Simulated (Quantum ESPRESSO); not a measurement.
# 2H-WS2, 1 layer, rectangular cell: a series in strain along the first axis, part 2 of 7

What law, if any, do the results for 2H-WS2, 1 layer, rectangular cell follow against strain along the first axis?

Quantum ESPRESSO 7.5; plane-wave DFT, PBE, GBRV ultrasoft pseudopotentials.

So far. Step 2 (Relaxing cell and ions of the reference):  The last row is no step: it is a fresh SCF in the final cell with a new plane-wave basis, -0 meV from the row before.

### Step 3. Relaxing the ions, -4 %

m0.relax.in reads:

```
&control
  prefix = 'm0.relax'
  outdir = './out'
  pseudo_dir = './pseudo'
  nstep = 40
  forc_conv_thr = 0.0003
  calculation = 'relax'
  tstress = .true.
/
&system
  ibrav = 0
  nat = 6
  ntyp = 2
  ecutwfc = 50
  ecutrho = 250
  occupations = 'smearing'
  smearing = 'fd'
  degauss = 0.002
/
&electrons
  conv_thr = 1e-09
  mixing_beta = 0.4
  electron_maxstep = 120
  mixing_mode = 'plain'
/
&ions
/
ATOMIC_SPECIES
  S   32.0600  s_pbe_v1.4.uspp.F.UPF
  W   183.8400  w_pbe_v1.2.uspp.F.UPF
CELL_PARAMETERS angstrom
  3.05876029728000 0.00000000000000 0.00000000000000
  0.00000000000000 5.51876737300000 0.00000000000000
  0.00000000000000 0.00000000000000 18.47562023200000
ATOMIC_POSITIONS crystal
  S   0.999999999900 0.333332935400 0.414858813600
  S   0.500000000000 0.833332916800 0.414858819500
  W   0.000000000000 0.000000826800 0.500000000000
  W   0.500000000000 0.500000802000 0.500000000000
  S   0.999999999900 0.333332935400 0.585141186400
  S   0.500000000000 0.833332916800 0.585141180500
K_POINTS automatic
  10 6 1 0 0 0
```

Command:

```sh
OMP_NUM_THREADS=1 mpirun -n 4 pw.x -nk 4 -in m0.relax.in > m0.relax.out
```

Log:

```text
[banner, memory and clock lines left out]
Program PWSCF v.7.5 starts
[citation notice left out]

[...]
Message from routine setup:
[...]
bravais-lattice index     =            0
     lattice parameter (alat)  =       5.7802  a.u.
     unit-cell volume          =    2104.6659 (a.u.)^3
     number of atoms/cell      =            6
     number of atomic types    =            2
     number of electrons       =        52.00
     number of Kohn-Sham states=           31
     kinetic-energy cutoff     =      50.0000  Ry
     charge density cutoff     =     250.0000  Ry
     scf convergence threshold =      1.0E-09
     mixing beta               =       0.4000
     number of iterations used =            8  plain     mixing
     energy convergence thresh.=      1.0E-04
     force convergence thresh. =      3.0E-04
     Exchange-correlation= SLA  PW   PBE  PBE
                           (   1   4   3   4   0   0   0)
     nstep                     =           40

[...]
PseudoPot. # 1 for S  read from file:
     ./pseudo/s_pbe_v1.4.uspp.F.UPF
     Pseudo is Ultrasoft + core correction, Zval =  6.0
     Generated by new atomic code, or converted to UPF format
     Using radial grid of  907 points,  6 beta functions with:
                l(1) =   0
                l(2) =   0
                l(3) =   1
                l(4) =   1
                l(5) =   2
                l(6) =   2
     Q(r) pseudized with  8 coefficients,  rinner =    1.300   1.300   1.300
                                                       1.300   1.300

     PseudoPot. # 2 for W  read from file:
     ./pseudo/w_pbe_v1.2.uspp.F.UPF
     Pseudo is Ultrasoft + core correction, Zval = 14.0
     Generated by new atomic code, or converted to UPF format
     Using radial grid of  923 points,  8 beta functions with:
                l(1) =   0
                l(2) =   0
                l(3) =   0
                l(4) =   1
                l(5) =   1
                l(6) =   2
                l(7) =   2
                l(8) =   3
     Q(r) pseudized with  6 coefficients,  rinner =    1.350   1.350   1.350
                                                       1.350   1.350   1.350
                                                       1.350

     atomic species   valence    mass     pseudopotential
     S                 6.00    32.06000     S ( 1.00)
     W                14.00   183.84000     W ( 1.00)

      4 Sym. Ops. (no inversion) found

[...]
number of k points=    24  Fermi-Dirac smearing, width (Ry)=  0.0020
[...]
Dense  grid:   140483 G-vectors     FFT dimensions: (  30,  54, 180)

     Smooth grid:   100405 G-vectors     FFT dimensions: (  27,  48, 160)

     Check: negative core charge=   -0.000002

     Initial potential from superposition of free atoms

     starting charge      51.7992, renormalised to      52.0000

     negative rho (up, down):  1.293E-01 0.000E+00
     Starting wfcs are   42 randomized atomic wfcs

     per-process dynamical memory:   146.6 Mb

     Self-consistent Calculation

     iteration #  1     ecut=    50.00 Ry     beta= 0.40
     Davidson diagonalization with overlap
     ethr =  1.00E-02,  avg # of iterations =  2.5

     Threshold (ethr) on eigenvalues was too large:
     Diagonalizing with lowered threshold

     Davidson diagonalization with overlap
     ethr =  3.00E-04,  avg # of iterations =  3.0

     negative rho (up, down):  1.320E-01 0.000E+00

     total energy              =    -415.00903068 Ry
     estimated scf accuracy    <       0.19219036 Ry

     iteration #  2     ecut=    50.00 Ry     beta= 0.40
[...]
negative rho (up, down):  1.354E-01 0.000E+00

[...]
total energy              =    -415.01994112 Ry
     estimated scf accuracy    <       0.02749386 Ry

     iteration #  3     ecut=    50.00 Ry     beta= 0.40
[...]
negative rho (up, down):  1.362E-01 0.000E+00

[...]
total energy              =    -415.02623356 Ry
     estimated scf accuracy    <       0.00947568 Ry

     iteration #  4     ecut=    50.00 Ry     beta= 0.40
[...]
negative rho (up, down):  1.380E-01 0.000E+00

[...]
total energy              =    -415.02703642 Ry
     estimated scf accuracy    <       0.00286428 Ry

     iteration #  5     ecut=    50.00 Ry     beta= 0.40
[...]
negative rho (up, down):  1.382E-01 0.000E+00

[...]
total energy              =    -415.02741203 Ry
     estimated scf accuracy    <       0.00129664 Ry

     iteration #  6     ecut=    50.00 Ry     beta= 0.40
[...]
negative rho (up, down):  1.381E-01 0.000E+00

[...]
total energy              =    -415.02763072 Ry
     estimated scf accuracy    <       0.00001984 Ry

[...]
iteration # 10     ecut=    50.00 Ry     beta= 0.40
[...]
negative rho (up, down):  1.379E-01 0.000E+00

[...]
total energy              =    -415.02765571 Ry
     estimated scf accuracy    <       0.00000011 Ry

     iteration # 11     ecut=    50.00 Ry     beta= 0.40
[...]
negative rho (up, down):  1.379E-01 0.000E+00

[...]
total energy              =    -415.02765571 Ry
     estimated scf accuracy    <       0.00000004 Ry

     iteration # 12     ecut=    50.00 Ry     beta= 0.40
[...]
negative rho (up, down):  1.379E-01 0.000E+00

[...]
total energy              =    -415.02765572 Ry
     estimated scf accuracy    <          1.8E-09 Ry

     iteration # 13     ecut=    50.00 Ry     beta= 0.40
[...]
negative rho (up, down):  1.379E-01 0.000E+00

[...]
End of self-consistent calculation

          k = 0.0000 0.0000 0.0000 ( 12665 PWs)   bands (ev):

   -73.8733 -73.8542 -38.3616 -38.1707 -38.1012 -37.9889 -37.9865 -37.9100
   -14.9449 -13.2618 -12.7389 -12.5356  -6.6943  -6.5239  -5.2787  -4.5531
    -3.0643  -3.0284  -2.4767  -2.2849  -2.2473  -1.5525  -1.3506  -1.0409
    -0.7982  -0.1649   2.9080   3.0547   3.1626   3.3208   3.4475

          k = 0.0000 0.0924 0.0000 ( 12609 PWs)   bands (ev):

   -73.8720 -73.8555 -38.3371 -38.1661 -38.1059 -38.0123 -37.9836 -37.9153
   -14.8273 -13.2203 -12.9380 -12.5935  -6.4647  -6.3838  -5.1115  -4.5488
    -3.3060  -2.9803  -2.6220  -2.3612  -2.2210  -1.5188  -1.4138  -1.2011
    -0.8914  -0.2196   2.7386   2.8664   3.0669   3.1663   3.3468

[...]
the Fermi energy is     0.7624 ev

!    total energy              =    -415.02765572 Ry
     estimated scf accuracy    <          1.0E-10 Ry
     smearing contrib. (-TS)   =      -0.00000000 Ry
     internal energy E=F+TS    =    -415.02765572 Ry

     The total energy is F=E-TS. E is the sum of the following terms:
     one-electron contribution =   -2038.32540002 Ry
     hartree contribution      =    1019.82577525 Ry
     xc contribution           =    -116.56653373 Ry
     ewald contribution        =     720.03850277 Ry

     convergence has been achieved in  13 iterations

     negative rho (up, down):  1.379E-01 0.000E+00

     Forces acting on atoms (cartesian axes, Ry/au):

     atom    1 type  1   force =     0.00000000   -0.00601838   -0.01852399
     atom    2 type  1   force =     0.00000000   -0.00601956   -0.01852494
     atom    3 type  2   force =     0.00000000    0.01203899    0.00000000
     atom    4 type  2   force =     0.00000000    0.01203688    0.00000000
     atom    5 type  1   force =     0.00000000   -0.00601838    0.01852399
     atom    6 type  1   force =     0.00000000   -0.00601956    0.01852494

     Total force =     0.042513     Total SCF correction =     0.000026

     Computing stress (Cartesian axis) and pressure

     negative rho (up, down):  1.379E-01 0.000E+00
          total   stress  (Ry/bohr**3)                   (kbar)     P=       23.40
   0.00029727   0.00000000   0.00000000           43.73        0.00        0.00
   0.00000000   0.00007950   0.00000000            0.00       11.70        0.00
   0.00000000   0.00000000   0.00010045            0.00        0.00       14.78

     BFGS Geometry Optimization
     Energy error            =      1.8E-03 Ry
     Gradient error          =      1.9E-02 Ry/Bohr

     number of scf cycles    =   1
     number of bfgs steps    =   0

     energy             new  =    -415.0276557190 Ry

     new trust radius        =       0.0194784078 bohr
     new conv_thr            =       0.0000000010 Ry

ATOMIC_POSITIONS (crystal)
S                0.9999999999        0.3327558519        0.4143282511
S                0.5000000000        0.8327557203        0.4143282298
W                0.0000000000        0.0011552081        0.5000000000
W                0.5000000000        0.5011549806        0.5000000000
S                0.9999999999        0.3327558519        0.5856717489
S                0.5000000000        0.8327557203        0.5856717702

[...]
NEW-OLD atomic charge density approx. for the potential

     Check: negative core charge=   -0.000002

     negative rho (up, down):  1.382E-01 0.000E+00

     per-process dynamical memory:   181.2 Mb

[...]
!    total energy              =    -415.02899630 Ry
[...]
Total force =     0.021355     Total SCF correction =     0.000078
[...]
number of bfgs steps    =   1
[...]
energy             new  =    -415.0289963010 Ry
[...]
new trust radius        =       0.0214373017 bohr
[...]
!    total energy              =    -415.02950218 Ry
[...]
Total force =     0.004343     Total SCF correction =     0.000004
[...]
number of bfgs steps    =   2
[...]
energy             new  =    -415.0295021840 Ry
[...]
new trust radius        =       0.0029335467 bohr
[...]
!    total energy              =    -415.02951816 Ry
[...]
Total force =     0.001806     Total SCF correction =     0.000004
[...]
number of bfgs steps    =   3
[...]
energy             new  =    -415.0295181573 Ry
[...]
new trust radius        =       0.0013850295 bohr
[...]
Self-consistent Calculation

     iteration #  1     ecut=    50.00 Ry     beta= 0.40
     Davidson diagonalization with overlap
     ethr =  1.00E-06,  avg # of iterations =  2.0

     Threshold (ethr) on eigenvalues was too large:
     Diagonalizing with lowered threshold

     Davidson diagonalization with overlap
     ethr =  9.51E-10,  avg # of iterations =  6.5

     negative rho (up, down):  1.382E-01 0.000E+00

     total energy              =    -415.02952077 Ry
     estimated scf accuracy    <       0.00000033 Ry

[...]
iteration #  9     ecut=    50.00 Ry     beta= 0.40
[...]
negative rho (up, down):  1.382E-01 0.000E+00

[...]
End of self-consistent calculation

          k = 0.0000 0.0000 0.0000 ( 12665 PWs)   bands (ev):

   -73.8851 -73.8662 -38.3534 -38.1692 -38.1011 -37.9831 -37.9815 -37.9034
   -14.8401 -13.2478 -12.6301 -12.4877  -6.6258  -6.4652  -5.2262  -4.4618
    -2.9108  -2.8591  -2.3471  -2.3350  -2.2830  -1.4994  -1.1644  -1.0600
    -0.7004  -0.2349   2.9593   2.9934   3.1883   3.2574   3.4166

          k = 0.0000 0.0924 0.0000 ( 12609 PWs)   bands (ev):

   -73.8838 -73.8674 -38.3292 -38.1647 -38.1056 -38.0086 -37.9763 -37.9087
   -14.7232 -13.2045 -12.8316 -12.5486  -6.3839  -6.3229  -5.0586  -4.4635
    -3.1426  -2.8260  -2.6247  -2.2788  -2.2203  -1.3919  -1.3384  -1.2184
    -0.7872  -0.2843   2.6487   2.9346   3.0847   3.1450   3.3175

[...]
the Fermi energy is     0.7179 ev

!    total energy              =    -415.02952082 Ry
     estimated scf accuracy    <          6.9E-13 Ry
     smearing contrib. (-TS)   =      -0.00000000 Ry
     internal energy E=F+TS    =    -415.02952082 Ry

     The total energy is F=E-TS. E is the sum of the following terms:
     one-electron contribution =   -2025.84373793 Ry
     hartree contribution      =    1013.61623066 Ry
     xc contribution           =    -116.48547571 Ry
     ewald contribution        =     713.68346216 Ry

     convergence has been achieved in   9 iterations

     negative rho (up, down):  1.382E-01 0.000E+00

     Forces acting on atoms (cartesian axes, Ry/au):

     atom    1 type  1   force =     0.00000000    0.00005628    0.00004126
     atom    2 type  1   force =     0.00000000    0.00005652    0.00004116
     atom    3 type  2   force =     0.00000000   -0.00011277    0.00000000
     atom    4 type  2   force =     0.00000000   -0.00011283    0.00000000
     atom    5 type  1   force =     0.00000000    0.00005628   -0.00004126
     atom    6 type  1   force =     0.00000000    0.00005652   -0.00004116

     Total force =     0.000212     Total SCF correction =     0.000003

     Computing stress (Cartesian axis) and pressure

     negative rho (up, down):  1.382E-01 0.000E+00
          total   stress  (Ry/bohr**3)                   (kbar)     P=       14.37
   0.00025250   0.00000000   0.00000000           37.14        0.00        0.00
   0.00000000   0.00004522   0.00000000            0.00        6.65        0.00
   0.00000000   0.00000000  -0.00000475            0.00        0.00       -0.70

     Energy error            =      2.7E-06 Ry
     Gradient error          =      1.1E-04 Ry/Bohr

     bfgs converged in   5 scf cycles and   4 bfgs steps
     (criteria: energy <  1.0E-04 Ry, force <  3.0E-04 Ry/Bohr)

     End of BFGS Geometry Optimization

     Final energy             =    -415.0295208162 Ry

     File ./out/m0.relax.bfgs deleted, as requested
Begin final coordinates

ATOMIC_POSITIONS (crystal)
S                0.9999999999        0.3325587328        0.4136181065
S                0.5000000000        0.8325586532        0.4136181177
W                0.0000000000        0.0015492853        0.5000000000
W                0.5000000000        0.5015492758        0.5000000000
S                0.9999999999        0.3325587328        0.5863818935
S                0.5000000000        0.8325586532        0.5863818823
End final coordinates

[...]
```

It took 6.2 min on 4 MPI ranks of Arm Neoverse V1, shared host; peak memory 1.6 GiB.

Step by step:

```
step  energy less that of the first step (eV)  largest force (eV/Å)
   1                                   0.0000                0.5008
   2                                  -0.0182                0.2682
   3                                  -0.0251                0.0494
   4                                  -0.0253                0.0256
   5                                  -0.0254                0.0029
```

The atoms that moved most (Å):

| atom | dx | dy | dz | length |
| --- | --- | --- | --- | --- |
| S5 | 0.000 | -0.004 | 0.023 | 0.023 |
| S1 | 0.000 | -0.004 | -0.023 | 0.023 |
| S6 | 0.000 | -0.004 | 0.023 | 0.023 |
| S2 | 0.000 | -0.004 | -0.023 | 0.023 |
| W4 | 0.000 | 0.009 | 0.000 | 0.009 |
| W3 | 0.000 | 0.009 | 0.000 | 0.009 |

Final coordinates:

```xyz
6
Lattice="3.0588 0.0000 0.0000 0.0000 5.5188 0.0000 0.0000 0.0000 18.4756" Properties=species:S:1:pos:R:3
S     3.0588    1.8353    7.6419
S     1.5294    4.5947    7.6419
W     0.0000    0.0086    9.2378
W     1.5294    2.7679    9.2378
S     3.0588    1.8353   10.8338
S     1.5294    4.5947   10.8338
```

The relaxation lowers the energy by 4 meV an atom.

Read from the output:

| Quantity | Value |
| --- | --- |
| free energy | -5646.7643 eV |
| Fermi energy | 0.7179 eV |

[end of part 2 of 7]

[Logs are printed without paths, hosts, clocks, repeated set-up lines and the standing remarks that a program may print on its own settings, such as how far it seeks lower states.]

[Hosts, paths, dates, database ids (printed as entryN), source tags and the programs' standing remarks are cut or masked in the printed files.]

[Maps of the electrostatic potential energy from the unnamed code leave out the sawtooth potential of an applied field or a dipole correction, so their vacuum need not be flat; planar profiles and work functions include it.]
